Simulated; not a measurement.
# Guessed and relaxed cells of In₃Sb₂As

The guess for In₃Sb₂As was made by a generator: random cell by space group and Wyckoff sites (Cmm2, No. 35). The dimensions are guesses.

POSCAR.start

```
In Sb As
1.0
     3.26129   -4.10946    0.00000
     3.26129    4.10946    0.00000
     0.00000    0.00000    6.64491
In Sb As
3 2 1
Cartesian
  3.2613 2.5316 3.3135
  3.2613 -2.5316 3.3135
  0.0000 0.0000 4.9898
  1.6306 2.0547 1.2722
  1.6306 -2.0547 1.2722
  3.2613 0.0000 5.3931
```

Computed with DFT PBE, scalar-relativistic, plane waves, PAW. Cutoff 420 eV, Gaussian smearing, Γ-centred meshes. Cell and atoms relax first on a coarse mesh, the cell is then made exact in the group found at 0.06 to 0.08 Å, and last on a converged mesh; the steps can't lower the symmetry of their start. No spin polarisation.

POSCAR.end

```
In Sb As
1.0
     3.21917   -3.22165    0.00000
     3.21917    3.22165    0.00000
     0.00000    0.00000    8.30218
In Sb As
3 2 1
Direct
  0.77734 0.22266 0.50292
  0.22266 0.77734 0.50292
  0.00000 0.00000 0.14433
  0.50000 0.00000 0.82176
  0.00000 0.50000 0.82176
  0.50000 0.50000 0.26357
```

The symmetry stays Cmm2 (No. 35). The volume per atom shrinks by 3.3 %, from 29.7 to 28.7 Å³. The shortest distance goes from 2.30 Å (In–In) to 2.67 Å (In–As). The end is written in a standard setting, so origin, axes and order of atoms can differ from the start's.

- Volume per atom: 28.70 Å³
- Density: 6.39 g/cm³
- Formation energy: +0.09 eV/atom
- Gap on the 8×8×4 mesh of the 6-atom cell: 0 eV (a metal)

Formation energies are uncorrected and refer to the elements' standard structures at the same level. It can't be a ground state, since the elements alone are lower.

The last run used Gaussian smearing of 0.10 eV. These runs have no spin–orbit coupling, which can matter for Sb. The reference form of As is held partly by dispersion forces, which this level lacks. Symmetry constrained the relaxation, so the result can be a saddle point. Another cell of the same search, in P1, lies 118 meV/atom lower, so this cell isn't the stable form at this level.

Cost: 4 of the runs behind this (PBE cell relaxation; inputs of 6 atoms) needed 72 s to 7 min of wall time each, on 1 to 4 threads of Arm Neoverse V1. Launch command of the longest: `dft run input.yaml --threads 1 --pin off --max-ram 2560MiB --backend cpu --events-out ev --progress --plain --runs-dir out`. The hosts were shared, and the program was a development build.
